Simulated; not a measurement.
# NiTe2: a single-point run

The task is a single-point run on NiTe2. The structure is shown as the input types it. The cell is built on a prototype (CdCl2 type) and needn't be the phase found in nature.

Method: density functional or hybrid calculation with the settings of its input, plane waves (as first typed).

3 further runs of the same task are left out: 3 that didn't finish.

## (1) The system as given

The structure is trigonal, space group R-3m (No. 166). Conventional cell: a = 3.762 Å, b = 3.762 Å, c = 17.390 Å, α = 90.00°, β = 90.00°, γ = 120.00°. Ni (site symmetry -3m) is surrounded by 6 Te at 2.56 Å. Te (site symmetry 3m) is surrounded by 3 Ni at 2.56 Å.

As a file:

```xyz
3
Lattice="1.8812 1.0861 5.7965 -1.8812 1.0861 5.7965 0.0000 -2.1722 5.7965" Properties=species:S:1:pos:R:3 pbc="T T T"
Ni    0.0000    0.0000    0.0000
Te    0.0000    0.0000    4.4454
Te    0.0000    0.0000   12.9441
```

## (2) Running it

File input.yaml:

```yaml
crystal:
  lattice:
    - [1.8812090434, 1.0861165476, 5.7965095931]
    - [-1.8812090434, 1.0861165476, 5.7965095931]
    - [0.0, -2.1722330952, 5.7965095931]
  atoms:
    - { symbol: Ni, position: [0.0, 0.0, 0.0] }
    - { symbol: Te, position: [0.2556360969, 0.2556360969, 0.2556360969] }
    - { symbol: Te, position: [0.7443639031, 0.7443639031, 0.7443639031] }
kpoints:
  mp_grid: { grid: [6, 6, 6] }
hamiltonian:
  xc: r2scan
scf:
  occupations: { method: fermi_dirac, width: 0.02 }
  n_extra_bands: 4
  max_iter: 58
output:
  forces: true
  stress: true
  eigenvalues: true
basis:
  ecutrho_ratio: 1
```

Started as:

```console
$ dft run input.yaml --threads 4 --pin off --max-ram 3686MiB --backend cpu --events-out ev --progress --plain --runs-dir out
```

**Question.** How will this run end, and is anything wrong with its input?

The program finished normally, with warnings (cutoff below recommended). Its log warns: «basis.ecutrho_ratio = 1 (ecutrho = 500 eV) is below the records' recommended 2000 eV»

The suspect setting: basis.ecutrho_ratio is 1. The grid or cutoff for the density and potential is too coarse for the wavefunction basis: a density holds Fourier components up to twice the waves' wavevector.

To check: delete basis.ecutrho_ratio (the default then holds).

Timing: of two timed runs behind this (inputs of 3 atoms), the shorter took 6.5 s of wall time and the longer 7.6 s, on 4 threads (processor not recorded). Among them: r2SCAN single point, 7.6 s. The program was a development build.
